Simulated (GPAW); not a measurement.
Crystal: C.

```xyz
1
Lattice="4.2552 0.0000 0.0000 0.0000 4.2552 0.0000 0.0000 0.0000 1.2823" Properties=species:S:1:pos:R:3 pbc="T T T"
C     2.1276    2.1276    0.6411
```

The cell was built by a generator and needn't be a form met in nature.

| Item | Value |
| --- | --- |
| Program | GPAW 26.7.0 |
| Task | relaxation of cell and atoms |
| Functional | PBE |
| Dispersion | D3(op) |
| Potentials or basis | GPAW PAW data sets (gpaw-data 1.2.1) |
| Cutoff | 800 eV |
| Basis | pw |
| k mesh | 6 × 6 × 20 |
| Occupations | fermi-dirac, width 0.05 eV |
| Spin | no spin polarisation |

At the start: pressure -0.3 GPa; volume 23.22 Å³/atom.

Problem. Where does the relaxation end?

Solution. Over 9 steps the energy falls by 75.9 meV/atom and the volume is 13.51 Å³/atom (-41.8 %); space group P4/mmm (No. 123, to 0.05 Å).

The path:
```tsv
step	energy change (eV)	largest force (eV/Å)	pressure (GPa)	volume (Å³)
1	0.0000	0.0000	-0.25	23.22
2	-0.0008	0.0000	-1.09	23.18
3	-0.0022	0.0000	-1.32	22.94
4	-0.0424	0.0000	-9.56	15.66
5	-0.0243	0.0000	-10.86	12.61
6	-0.0665	0.0000	-6.05	14.43
7	-0.0750	0.0000	-2.39	14.08
8	-0.0760	0.0000	0.10	13.58
9	-0.0759	0.0000	0.05	13.51
```

Final structure:
```yaml
crystal:
  lattice:
    - [3.24622, 0.00000, 0.00000]
    - [0.00000, 3.24622, 0.00000]
    - [0.00000, 0.00000, 1.28212]
  atoms:
    - { symbol: C, position: [0.50000, 0.50000, 0.50000] }
```

Caveat: the real-space grid changes only in steps as the cell moves; the volume moved by over 15 % at a fixed basis, so the end points are rough; pairwise dispersion overbinds metals, which lowers pressure and volume.

Cost: the GPAW run behind this took 2.1 min of wall time on one thread of Intel Xeon Platinum 8488C (Sapphire Rapids). The host was shared with other jobs.
